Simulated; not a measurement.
The calculation used DFT PBE, scalar-relativistic, plane waves, PAW. Settings: cutoff 420 eV, Γ-centred meshes spaced at most about 0.3 Å⁻¹, and about 0.25 Å⁻¹ or finer for metals (2π included), Gaussian smearing. Collinear spin in cells that started with moments and kept them past the coarse steps, no spin elsewhere.

Each of these unrelaxed guesses is relaxed in cell and atoms within its symmetry. A guess keeps its type if space group and coordination stay and the shape of the cell changes little (axis ratios within about 15 %, angles within 6°); the volume may change.

1. Ag2OsO4 (collinear spin from parallel moments)

```cif
data_structure
_symmetry_space_group_name_H-M 'P-42m'
_symmetry_Int_Tables_number 111
_cell_length_a 4.6032
_cell_length_b 4.6032
_cell_length_c 4.7487
_cell_angle_alpha 90.000
_cell_angle_beta 90.000
_cell_angle_gamma 90.000
_cell_volume 100.62
loop_
_atom_site_label
_atom_site_type_symbol
_atom_site_symmetry_multiplicity
_atom_site_Wyckoff_symbol
_atom_site_fract_x
_atom_site_fract_y
_atom_site_fract_z
_atom_site_occupancy
Ag1 Ag 2 f 0.50000 0.00000 0.50000 1
Os1 Os 1 a 0.00000 0.00000 0.00000 1
O1 O 4 n 0.72794 0.27206 0.76361 1
```

2. Y2ScAs3 (collinear spin from parallel moments)

```cif
data_structure
_symmetry_space_group_name_H-M 'P6/mmm'
_symmetry_Int_Tables_number 191
_cell_length_a 6.2304
_cell_length_b 6.2304
_cell_length_c 3.7687
_cell_angle_alpha 90.000
_cell_angle_beta 90.000
_cell_angle_gamma 120.000
_cell_volume 126.69
loop_
_atom_site_label
_atom_site_type_symbol
_atom_site_symmetry_multiplicity
_atom_site_Wyckoff_symbol
_atom_site_fract_x
_atom_site_fract_y
_atom_site_fract_z
_atom_site_occupancy
Y1 Y 2 c 0.33333 0.66667 0.00000 1
Sc1 Sc 1 a 0.00000 0.00000 0.00000 1
As1 As 3 g 0.50000 0.00000 0.50000 1
```

3. ReTe3

```cif
data_structure
_symmetry_space_group_name_H-M 'Cmmm'
_symmetry_Int_Tables_number 65
_cell_length_a 6.8445
_cell_length_b 9.3237
_cell_length_c 3.3617
_cell_angle_alpha 90.000
_cell_angle_beta 90.000
_cell_angle_gamma 90.000
_cell_volume 214.53
loop_
_atom_site_label
_atom_site_type_symbol
_atom_site_symmetry_multiplicity
_atom_site_Wyckoff_symbol
_atom_site_fract_x
_atom_site_fract_y
_atom_site_fract_z
_atom_site_occupancy
Re1 Re 2 a 0.00000 0.00000 0.00000 1
Te1 Te 2 b 0.50000 0.00000 0.00000 1
Te2 Te 4 f 0.25000 0.25000 0.50000 1
```

Question: Which keep their type?

Answer: Guess 2 keeps its type.

```csv
guess,kept,start group,end group,V start (Å³/atom),V end,"b/a and c/a, end over start",nearest neighbours start,nearest neighbours end
1,no,P-42m,P-42m,14.4,18.1,"1.00, 1.81","Ag 4, O 3, Os 4","Ag 8, O 1, Os 4"
2,yes,P6/mmm,P6/mmm,21.1,26.6,"1.00, 0.99","As 4, Sc 20, Y 6","As 4, Sc 20, Y 6"
3,no,Cmmm,P4/mmm,26.8,22.6,-,"Re 12, Te 12","Re 10, Te 10"
```

Neighbours count within 15 % of an atom's shortest distance; end groups are read at 0.02 Å (0.05 Å in metals).

No dispersion correction is applied, so the spacing and binding between layers, chains or molecules are poorly described (Ag2OsO4 P-42m). These runs have no spin–orbit coupling, which can matter for Os, Re and Te. The magnetic state reached may not be the lowest. Cells relaxed within their symmetry can be saddle points.

Cost: 3 of the runs behind this (PBE cell relaxation; inputs of 4 to 7 atoms) took 53 s to 5 min of wall time each, on one thread of AMD EPYC 9R14 (Zen 4) or Arm Neoverse N1. Launch command: `dft run input.yaml --threads 1 --pin off --max-ram 2560MiB --backend cpu --events-out ev --progress --plain --runs-dir out`. The hosts were shared, so the times are rough. The program was a development build.
